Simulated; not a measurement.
# Mo2N: further runs on a relaxed guess, part 2 of 2

The task, for Mo2N: measure the bulk modulus from energies at several volumes.

DFT PBE, scalar-relativistic, plane waves, PAW.

## 8. Point at V/V0 = 0.91

Input file input.yaml:

```yaml
crystal:
  lattice:
    - [2.8801322655, 0.0, 0.0]
    - [0.0, 2.8801322655, 0.0]
    - [0.0, 0.0, 4.0489744487]
  atoms:
    - { symbol: Mo, position: [0.0, 0.0, 0.0] }
    - { symbol: Mo, position: [0.5, 0.5, 0.5] }
    - { symbol: "N", position: [0.5, 0.5, 0.0] }
basis:
  ecutwfc: 420
kpoints:
  mp_grid: { grid: [16, 16, 12] }
hamiltonian:
  xc: pbe
scf:
  occupations: { method: gaussian, width: 0.1 }
output:
  forces: true
  stress: true
  eigenvalues: true
  write_density: true
  write_potential: true
  elf: true
  volumetric_format: npy
relax:
  adjacent_minimum: "off"
  f_tol: 0.01
  max_steps: 30
  cell: { stress_tol: 0.1, fix: [volume] }
```

The run is started by

```console
dft run input.yaml --threads 1 --pin off --max-ram 3072MiB --backend cpu --events-out ev --progress --plain --runs-dir out
```

Output (excerpt; [...] marks lines left out):

```text
[...]
relax step   3: F+E_penalty+E_count = -10296.36573391 eV  Δ(F+E_penalty+E_count) = +5.419e-6 eV  max|allowed force component| = 2.945e-29 eV/Å  Δτ_max = 0.0000 Å  P = +35.363 GPa  Ω = 33.587 Å³  fix = [volume]  reactions: volume +35.363 GPa  stress off target by 8.45e-3 GPa on what of the [...]
SCF converged after 8 iterations
Free energy (F): -10296.365734 eV
[...]
E sigma→0 (E₀):  -10296.361717 eV
Entropy (-TS):   -0.008034 eV (-2.678 meV/atom)
Fermi energy:    22.565948 eV
[...]
--- Forces (eV/Å), atoms counted from 1 ---
  atom   1  Mo     0.00000000    -0.00000000     0.00000000
  atom   2  Mo     0.00000000     0.00000000     0.00000000
  atom   3  N      0.00000000     0.00000000     0.00000000
[...]
--- Stress (GPa, compression-positive) ---
       35.367543       0.000000       0.000000
        0.000000      35.367543       0.000000
        0.000000       0.000000      35.354861
  P = ⅓ Tr σ = 35.3633 GPa (353.633 kbar)
--- Band table (eV; the first three rows and the last of 315) ---
  k-point 0: bands = ["-39.2364", "-38.6571", "-13.6677", "-13.3591", "-13.3591", "-12.4753", "-12.3222", "-12.3222", "3.9762", "16.2356", "16.7810", "17.5855", "18.6070", "18.6070", "20.4830", "20.4830", "20.6908", "22.2687", "22.8088", "25.1653", "25.8516"]
[...]
--- Relaxed structure (2 steps of the walk, 2 accepted, 1 SCFs on fresh bases) ---
  F+E_penalty+E_count = -10296.36573391 eV   max|allowed force component| = 2.945e-29 eV/Å   (the final SCF, on the basis selected at the relaxed cell)
  cell:  # Å, volume = 33.5869 Å³
    - [2.87954662599101, 5.372539775124503e-36, 0.0]
    - [5.372539775124503e-36, 2.87954662599101, 0.0]
    - [0.0, 0.0, 4.0506215694771806]
  atoms:
    - { symbol: Mo, position: [-6.530224267284296e-38, -1.0883707112140494e-38, 0.0] }
    - { symbol: Mo, position: [0.49999999999999994, 0.49999999999999994, 0.4999999999999999] }
    - { symbol: N, position: [0.49999999999999994, 0.49999999999999994, 0.0] }
```

Run time: 37 s. Hardware: 1 thread of Arm Neoverse V2, shared host; peak memory 0.47 GiB.

Density in a lattice plane of the grid's cell (edges 2.88 and 4.05 Å, at 0.500 of the third edge), which holds Mo and N.

Ten even steps from '0' (0.23 e/Å³) to '9' (6.52 e/Å³):
```
000001345554310000
000001233433210000
000000112221100000
000000001110000000
000000000000000000
000000112221100000
000001234543210000
000012578887521000
000024689998642000
000024799999742000
000024689998642000
000012578887521000
000001234543210000
000000112221100000
000000000000000000
000000001110000000
000000112221100000
000001233433210000
000001345554310000
000011345554311000
```
Columns run along the first of these edges and rows up along the second, over one cell in 18 and 20 even steps from the bottom left corner. Atoms in the plane (fractional): Mo at (0.50, 0.50), N at (0.50, 0.00).

ELF in the same plane.

Ten even steps from ' ' (0.08) to '@' (0.78):
```
....::++%%@@@@##==::==##@@@@%%++::..
....::==##@@@@@@%%%%%%@@@@@@##==::..
....::--++##%%@@@@@@@@@@%%##++--::..
::::::::--==++++******++++==--::::::
::::::::......::::::::::......::::::
----::......::--======--::......::--
----::::::==**##%%%%%%##**==::::::--
----::::==##@@@@%%%%%%@@@@##==::::--
----::--++%%@@%%******%%@@%%++--::--
--::::--**%%@@##++==++##@@%%**--::::
----::--++%%@@%%******%%@@%%++--::--
----::::==##@@@@%%%%%%@@@@##==::::--
----::::::==**##%%%%%%##**==::::::--
----::......::--======--::......::--
::::::::......::::::::::......::::::
::::::::--==++++******++++==--::::::
....::--++##%%@@@@@@@@@@%%##++--::..
....::==##@@@@@@%%%%%%@@@@@@##==::..
....::++%%@@@@##==::==##@@@@%%++::..
....--++%%@@@@++..  ..++@@@@%%++--..
```
Columns run along the first of these edges and rows up along the second, over one cell in 18 and 20 even steps from the bottom left corner. Atoms in the plane (fractional): Mo at (0.50, 0.50), N at (0.50, 0.00).

Both are smooth fields of the valence electrons: close to the nuclei they are not physical.

Maxima of ELF outside the ion cores: 0.80 in the shell around N, 0.6 Å from N.

## 9. Point at V/V0 = 1.10

Changes to input.yaml since step 8:

```diff
@@ -2,5 +2,5 @@
   lattice:
-    - [2.8801322655, 0.0, 0.0]
-    - [0.0, 2.8801322655, 0.0]
-    - [0.0, 0.0, 4.0489744487]
+    - [3.0711661649, 0.0, 0.0]
+    - [0.0, 3.0711661649, 0.0]
+    - [0.0, 0.0, 4.3044192502]
   atoms:
```

The run is started by

```console
dft run input.yaml --threads 1 --pin off --max-ram 3072MiB --backend cpu --events-out ev --progress --plain --runs-dir out
```

Output (excerpt; [...] marks lines left out):

```text
Warning: RAYON_NUM_THREADS=1 ignored (pool sized by the plan → 1); use --threads N
[...]
Pseudopotentials: kind: paw
Pseudopotential: Mo, paw, valence charge 14, recommended cutoff 420 eV (normal), Mo.paw
Pseudopotential: N, paw, valence charge 5, recommended cutoff 420 eV (normal), N.paw
Functional definition: PBE
[...]
Crystal: 3 atoms, lattice volume = 40.600 Å³
Basis set: ecut = 420 eV, 799 PW (Γ), exchange–correlation on 48×48×60 points (8 copies of the dense FFT grid, shifted against one another)
Bands: 21, of which v1, the nominal top of the filled ones, is band 17 counted from 1 (16 counted from 0)
Symmetry: 16 space group operations
Space group: P4/mmm (ITA 123), of the structure as read, at distance tolerance 3.4e-5 Å
k-points: 315 of 3072
[...]
SCF iter   1: F=—  HF=-10296.415770 eV  |F-HF|=—  |Δ(HF+E_count)|=         —  Δρ=1.01e-2  dr2=4.82e-2  ethr=1.77e-3  ⟨swp⟩=5.0  Hψ=28589  notcnv=0
[...]
  atom   1  Mo    -0.00000000    -0.00000000     0.00000000
  atom   2  Mo     0.00000000     0.00000000     0.00000000
  atom   3  N      0.00000000     0.00000000     0.00000000
[...]
--- Stress (GPa, compression-positive) ---
      -23.289557       0.000000       0.000000
        0.000000     -23.289557       0.000000
        0.000000       0.000000     -23.377844
  P = ⅓ Tr σ = -23.3190 GPa (-233.190 kbar)
--- Band table (eV; the first three rows and the last of 315) ---
[... band rows left out ...]
[...]
--- Relaxed structure (2 steps of the walk, 2 accepted, 1 SCFs on fresh bases) ---
  F+E_penalty+E_count = -10296.40966760 eV   max|allowed force component| = 7.626e-30 eV/Å   (the final SCF, on the basis selected at the relaxed cell)
  cell:  # Å, volume = 40.5995 Å³
    - [3.0724552202578765, -2.1511964960367716e-35, 0.0]
    - [-2.1511964960367716e-35, 3.0724552202578765, 0.0]
    - [0.0, 0.0, 4.300808150718522]
  atoms:
    - { symbol: Mo, position: [-8.165371546530654e-38, 1.0206714433163317e-38, 0.0] }
    - { symbol: Mo, position: [0.5, 0.5, 0.5] }
    - { symbol: N, position: [0.5, 0.5, 0.0] }
```

It took 47 s on 1 thread of Arm Neoverse V2, shared host; peak memory 0.5 GiB.

The steps of the relaxation:

```csv
step,E - E(step 1) (eV/cell),largest force component (eV/Å),pressure (GPa),volume (Å³)
1,0.0000,0.0000,-23.33,40.60
2,-0.0001,0.0000,-23.32,40.60
3,-0.0001,0.0000,-23.32,40.60
```

Step 1 is the start. Step 3 repeats the geometry before it on a plane-wave basis chosen anew for that cell, so its energy need not be comparable with the rows above.

|  | before | after | change |
| --- | --- | --- | --- |
| a (Å) | 3.071 | 3.072 | 0.0 % |
| b (Å) | 3.071 | 3.072 | 0.0 % |
| c (Å) | 4.304 | 4.301 | -0.1 % |
| volume (Å³/atom) | 13.53 | 13.53 | 0.0 % |
| shortest distance (Å) | 2.152 | 2.150 | -0.1 % |
| space group (0.01 Å) | P4/mmm | P4/mmm | same |

Forces and stress were held to the start's 16 operations: a distortion of lower symmetry was not tested.

Density in a lattice plane of the grid's cell (edges 3.07 and 4.30 Å, at 0.500 of the third edge), which holds Mo and N.

Values in e/Å³, 12 rows by 8 columns:
```
0.21 0.27 0.68 2.06 3.11 2.06 0.68 0.27
0.18 0.21 0.39 0.83 1.21 0.83 0.39 0.21
0.17 0.19 0.29 0.51 0.68 0.51 0.29 0.19
0.19 0.23 0.51 1.61 2.46 1.61 0.51 0.23
0.22 0.32 1.31 4.71 6.12 4.71 1.31 0.32
0.24 0.37 1.95 6.08 6.29 6.08 1.95 0.37
0.22 0.32 1.31 4.71 6.12 4.71 1.31 0.32
0.19 0.23 0.51 1.61 2.46 1.61 0.51 0.23
0.17 0.19 0.29 0.51 0.68 0.51 0.29 0.19
0.18 0.21 0.39 0.83 1.21 0.83 0.39 0.21
0.21 0.27 0.68 2.06 3.11 2.06 0.68 0.27
0.22 0.32 0.90 2.98 3.50 2.98 0.90 0.32
```
Columns run along the first of these edges and rows up along the second, over one cell in 8 and 12 even steps from the bottom left corner. Atoms in the plane (fractional): Mo at (0.50, 0.50), N at (0.50, 0.00).

ELF in the same plane.

Ten even steps from '0' (0.00) to '9' (0.78):
```
223589974247998532
223479999899997432
222357899999875322
222334566766543322
332222222322222223
433222234443222233
433234678887643233
433346899899864333
433358987578985333
433368975357986333
433358987578985333
433346899899864333
433234678887643233
433222234443222233
332222222322222223
222334566766543322
222357899999875322
223479999899997432
223589974247998532
223689961016998632
```
Columns run along the first of these edges and rows up along the second, over one cell in 18 and 20 even steps from the bottom left corner. Atoms in the plane (fractional): Mo at (0.50, 0.50), N at (0.50, 0.00).

Both are smooth fields of the valence electrons: close to the nuclei they are not physical.

The highest ELF values outside the cores: 0.81 in the shell around N, 0.6 Å from N.

## 10. Changed: ecutwfc 600 eV, occupations.method tetrahedron_uncorrected, width left out

Input file input.yaml:

```yaml
crystal:
  lattice:
    - [3.0724552203, 0.0, 0.0]
    - [0.0, 3.0724552203, 0.0]
    - [0.0, 0.0, 4.3008081507]
  atoms:
    - { symbol: Mo, position: [0.0, 0.0, 0.0] }
    - { symbol: Mo, position: [0.5, 0.5, 0.5] }
    - { symbol: "N", position: [0.5, 0.5, 0.0] }
basis:
  ecutwfc: "600 eV"
kpoints:
  mp_grid: { grid: [16, 16, 12] }
hamiltonian:
  xc: pbe
scf:
  occupations: { method: tetrahedron_uncorrected }
output:
  forces: true
  eigenvalues: true
  stress: true
```

The run is started by

```console
dft run input.yaml --threads 1 --pin off --max-ram 3072MiB --backend cpu --events-out ev --progress --plain --runs-dir out
```

Output (excerpt; [...] marks lines left out):

```text
Warning: RAYON_NUM_THREADS=1 ignored (pool sized by the plan → 1); use --threads N
[...]
Pseudopotentials: kind: paw
Pseudopotential: Mo, paw, valence charge 14, recommended cutoff 420 eV (normal), Mo.paw
Pseudopotential: N, paw, valence charge 5, recommended cutoff 420 eV (normal), N.paw
Functional definition: PBE
[...]
Crystal: 3 atoms, lattice volume = 40.600 Å³
Basis set: ecut = 600 eV, 1337 PW (Γ), exchange–correlation on 50×50×72 points (8 copies of the dense FFT grid, shifted against one another)
Bands: 21, of which v1, the nominal top of the filled ones, is band 17 counted from 1 (16 counted from 0)
Symmetry: 16 space group operations
Space group: P4/mmm (ITA 123), of the structure as read, at distance tolerance 3.4e-5 Å
k-points: 315 of 3072
[...]
SCF iter   1: F=—  HF=-10296.382884 eV  |F-HF|=—  |Δ(HF+E_count)|=         —  Δρ=1.01e-2  dr2=4.78e-2  ethr=1.77e-3  ⟨swp⟩=6.0  Hψ=30019  notcnv=0
[...]
SCF iter   8: F=-10296.376777 eV  HF=-10296.376777 eV  |F-HF|=2.75e-8  |Δ(HF+E_count)|=   3.63e-8  Δρ=6.13e-6  dr2=3.21e-8  ethr=3.03e-10  ⟨swp⟩=4.6  Hψ=21707  notcnv=0
[...]
SCF converged after 8 iterations
Free energy (F): -10296.376777 eV
[...]
E sigma→0 (E₀):  -10296.376777 eV
Entropy (-TS):   -0.000029 eV (-0.010 meV/atom)
Fermi energy:    18.071142 eV
[...]
--- Forces (eV/Å), atoms counted from 1 ---
  atom   1  Mo    -0.00000000    -0.00000000     0.00000000
  atom   2  Mo     0.00000000    -0.00000000     0.00000000
  atom   3  N      0.00000000     0.00000000     0.00000000
[...]
--- Stress (GPa, compression-positive) ---
      -23.052694       0.000000       0.000000
        0.000000     -23.052694       0.000000
        0.000000       0.000000     -23.362911
  P = ⅓ Tr σ = -23.1561 GPa (-231.561 kbar)
--- Band table (eV; the first three rows and the last of 315) ---
[... band rows left out ...]
[...]
```

Run time: 21 s. Hardware: 1 thread of Arm Neoverse V2, shared host; peak memory 0.57 GiB.

| run | ending | energy change | pressure (GPa) | gap (eV) | force (eV/Å) | cycles | time |
| --- | --- | --- | --- | --- | --- | --- | --- |
| step 9 | converged | 0 | -23.3 | 0.00 | 0.00 | - | 47 s |
| variant | converged | +9.1 meV/atom (σ→0) | -23.2 | 0.00 | 0.00 | 8 | 21 s |

Changing the cutoff and smearing moves the energy by +9.1 meV/atom (σ→0 values). More than one kind of setting changed, and this run alone doesn't tell their shares apart.

## 11. Volume × 0.88

Changes to input.yaml since step 9:

```diff
@@ -2,5 +2,5 @@
   lattice:
-    - [3.0711661649, 0.0, 0.0]
-    - [0.0, 3.0711661649, 0.0]
-    - [0.0, 0.0, 4.3044192502]
+    - [2.847549015, 0.0, 0.0]
+    - [0.0, 2.847549015, 0.0]
+    - [0.0, 0.0, 4.0056109376]
   atoms:
@@ -21,6 +21,2 @@
   eigenvalues: true
-  write_density: true
-  write_potential: true
-  elf: true
-  volumetric_format: npy
 relax:
```

The run is started by

```console
dft run input.yaml --threads 1 --pin off --max-ram 3072MiB --backend cpu --events-out ev --progress --plain --runs-dir out
```

Output (excerpt; [...] marks lines left out):

```text
Warning: RAYON_NUM_THREADS=1 ignored (pool sized by the plan → 1); use --threads N
[...]
Pseudopotentials: kind: paw
Pseudopotential: Mo, paw, valence charge 14, recommended cutoff 420 eV (normal), Mo.paw
Pseudopotential: N, paw, valence charge 5, recommended cutoff 420 eV (normal), N.paw
Functional definition: PBE
[...]
Crystal: 3 atoms, lattice volume = 32.480 Å³
Basis set: ecut = 420 eV, 657 PW (Γ), exchange–correlation on 40×40×54 points (8 copies of the dense FFT grid, shifted against one another)
Bands: 21, of which v1, the nominal top of the filled ones, is band 17 counted from 1 (16 counted from 0)
Symmetry: 16 space group operations
Space group: P4/mmm (ITA 123), of the structure as read, at distance tolerance 3.2e-5 Å
k-points: 315 of 3072
[...]
SCF iter   1: F=—  HF=-10296.090172 eV  |F-HF|=—  |Δ(HF+E_count)|=         —  Δρ=1.75e-2  dr2=1.89e-1  ethr=1.77e-3  ⟨swp⟩=5.2  Hψ=30447  notcnv=0
[...]
  atom   3  N      0.00000000     0.00000000     0.00000000
[...]
--- Stress (GPa, compression-positive) ---
       51.576512       0.000000      -0.000000
        0.000000      51.576512       0.000000
       -0.000000       0.000000      51.553922
  P = ⅓ Tr σ = 51.5690 GPa (515.690 kbar)
--- Band table (eV; the first three rows and the last of 315) ---
[... band rows left out ...]
[...]
--- Relaxed structure (2 steps of the walk, 2 accepted, 1 SCFs on fresh bases) ---
  F+E_penalty+E_count = -10296.06687834 eV   max|allowed force component| = 2.169e-30 eV/Å   (the final SCF, on the basis selected at the relaxed cell)
  cell:  # Å, volume = 32.4796 Å³
    - [2.847040283578639, 1.611434200547055e-35, -1.3750905178001535e-33]
    - [1.611434200547055e-35, 2.847040283578639, 2.14857893406274e-35]
    - [-1.9343223204501516e-33, 3.022378625703362e-35, 4.007042573267887]
  atoms:
    - { symbol: Mo, position: [-1.0011654441466227e-35, -1.2865885857500495e-37, 0.0] }
    - { symbol: Mo, position: [0.5, 0.5, 0.5000000000000001] }
    - { symbol: N, position: [0.5, 0.5, -2.1382117680737565e-50] }
```

It took 33 s on 1 thread of Arm Neoverse V2, shared host; peak memory 0.46 GiB.

Step by step:

```csv
step,energy from step 1 (eV/cell),largest force component (eV/Å),pressure (GPa),volume (Å³)
1,0.0000,0.0000,51.57,32.48
2,0.0000,0.0000,51.57,32.48
3,0.0000,0.0000,51.57,32.48
```

Step 1 is the start. Step 3 repeats the geometry before it on a plane-wave basis chosen anew for that cell, so its energy need not be comparable with the rows above.

|  | before | after | change |
| --- | --- | --- | --- |
| a (Å) | 2.848 | 2.847 | 0.0 % |
| b (Å) | 2.848 | 2.847 | 0.0 % |
| c (Å) | 4.006 | 4.007 | 0.0 % |
| volume (Å³/atom) | 10.83 | 10.83 | 0.0 % |
| shortest distance (Å) | 2.003 | 2.004 | 0.0 % |
| space group (0.01 Å) | P4/mmm | P4/mmm | same |

The run keeps the 16 symmetry operations of the start, so it could not have lowered the symmetry.

## 12. Variant: lower_state_search standard

Input file input.yaml:

```yaml
crystal:
  lattice:
    - [2.8470402836, 0.0, 0.0]
    - [0.0, 2.8470402836, 0.0]
    - [0.0, 0.0, 4.0070425733]
  atoms:
    - { symbol: Mo, position: [0.0, 0.0, 0.0] }
    - { symbol: Mo, position: [0.5, 0.5, 0.5] }
    - { symbol: "N", position: [0.5, 0.5, 0.0] }
basis:
  ecutwfc: 420
kpoints:
  mp_grid: { grid: [16, 16, 12] }
hamiltonian:
  xc: pbe
scf:
  occupations: { method: gaussian, width: 0.1 }
  lower_state_search: standard
output:
  forces: true
  eigenvalues: true
  stress: true
```

The run is started by

```console
dft run input.yaml --threads 1 --pin off --max-ram 3072MiB --backend cpu --events-out ev --progress --plain --runs-dir out
```

Output (excerpt; [...] marks lines left out):

```text
Warning: RAYON_NUM_THREADS=1 ignored (pool sized by the plan → 1); use --threads N
[...]
Pseudopotentials: kind: paw
Pseudopotential: Mo, paw, valence charge 14, recommended cutoff 420 eV (normal), Mo.paw
Pseudopotential: N, paw, valence charge 5, recommended cutoff 420 eV (normal), N.paw
Functional definition: PBE
[...]
Crystal: 3 atoms, lattice volume = 32.480 Å³
Basis set: ecut = 420 eV, 657 PW (Γ), exchange–correlation on 40×40×54 points (8 copies of the dense FFT grid, shifted against one another)
Bands: 21, of which v1, the nominal top of the filled ones, is band 17 counted from 1 (16 counted from 0)
Symmetry: 16 space group operations
Space group: P4/mmm (ITA 123), of the structure as read, at distance tolerance 3.2e-5 Å
k-points: 315 of 3072
[...]
SCF iter   1: F=—  HF=-10296.090286 eV  |F-HF|=—  |Δ(HF+E_count)|=         —  Δρ=1.75e-2  dr2=1.90e-1  ethr=1.77e-3  ⟨swp⟩=5.2  Hψ=30455  notcnv=0
[...]
SCF iter   6: F=-10296.066878 eV  HF=-10296.066878 eV  |F-HF|=1.18e-8  |Δ(HF+E_count)|=   1.65e-7  Δρ=1.20e-5  dr2=3.40e-8  ethr=3.03e-10  ⟨swp⟩=7.0  Hψ=29776  notcnv=0
[...]
SCF converged after 6 iterations
Free energy (F): -10296.066878 eV
[...]
E sigma→0 (E₀):  -10296.063077 eV
Entropy (-TS):   -0.007603 eV (-2.534 meV/atom)
Fermi energy:    23.437342 eV
[...]
--- Forces (eV/Å), atoms counted from 1 ---
  atom   1  Mo     0.00000000     0.00000000     0.00000000
  atom   2  Mo     0.00000000     0.00000000     0.00000000
  atom   3  N      0.00000000    -0.00000000     0.00000000
[...]
--- Stress (GPa, compression-positive) ---
       51.576125       0.000000       0.000000
        0.000000      51.576125       0.000000
        0.000000       0.000000      51.553694
  P = ⅓ Tr σ = 51.5686 GPa (515.686 kbar)
--- Band table (eV; the first three rows and the last of 315) ---
  k-point 0: bands = ["-38.3762", "-37.7608", "-12.8869", "-12.4959", "-12.4959", "-11.5567", "-11.3994", "-11.3994", "4.5794", "16.9213", "17.3879", "18.4102", "19.3871", "19.3871", "21.2519", "21.2519", "21.4653", "23.1394", "23.6890", "26.1733", "26.8992"]
[...]
```

Wall time 8.9 s (1 thread of Arm Neoverse V2, shared host); peak memory 0.43 GiB.

| run | ending | energy change | pressure (GPa) | gap (eV) | force (eV/Å) | cycles | time |
| --- | --- | --- | --- | --- | --- | --- | --- |
| step 11 | converged | 0 | 51.6 | 0.00 | 0.00 | - | 33 s |
| variant | converged | 0.0 meV/atom | 51.6 | 0.00 | 0.00 | 6 | 8.9 s |

The changed input (search for lower states) leaves the energy the same to the digits printed.

## 13. Energy against volume

```csv
volume (Å³/atom),energy above the lowest point (meV/atom),pressure (GPa),gap on the mesh (eV)
10.827,211.7,51.57,0.00
11.196,112.1,35.36,0.00
11.565,47.0,21.61,0.00
11.934,11.1,9.93,0.00
12.303,0.0,0.03,0.00
12.672,10.0,-8.38,0.00
13.041,37.8,-15.50,0.00
13.533,98.0,-23.32,0.00
```

## 14. Outcome

The summary covers parts 1 to 2.

```
                     quantity          value
equilibrium volume of the fit  12.30 Å³/atom
                 bulk modulus        304 GPa
      its pressure derivative            4.4
```

**Reading.** The fit puts the minimum at 12.30 Å³/atom with B = 304 GPa and B' = 4.4. Spin polarisation is off in the runs that give these values; a magnetic solution could lie lower.
